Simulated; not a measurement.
NiP: reading a single point

```xyz
2
Lattice="0.0000 2.6794 2.6794 2.6794 0.0000 2.6794 2.6794 2.6794 0.0000" Properties=species:S:1:pos:R:3 pbc="T T T"
Ni    0.0000    0.0000    0.0000
P     1.3397    1.3397    1.3397
```

The numbers come from plane-wave PAW DFT: PBE, with U_eff = 4.54 eV on Ni d (all-electron-ortho-atomic projectors), collinear spin, 420 eV, 8×8×8 Γ-centred k points, fermi-dirac occupations (width 0.1 eV). Nothing was relaxed.

The state carries no moments; the state need not be the lowest.

(1) Metal or insulator?

(2) Which element gives electrons and which takes them?

(3) What does the stress say?

Origin: a known structure type with other elements, at an estimated volume, so it need not be a known compound.

Results:

(1) It is a metal, with about 1.8 states/eV a cell as the mean within 0.25 eV of the Fermi level, mostly P p (54 %) and Ni d (38 %).

(2) Bader charges in e: Ni +0.13, P -0.13. In the mean Ni gives up most and P takes most.

(3) The pressure is -14.1 GPa (compression positive), so with the atoms held at these fractions the cell would first shrink.

The run behind this (2 atoms in its input) took 92 s of wall time on one thread (processor not recorded). The program was a development build.
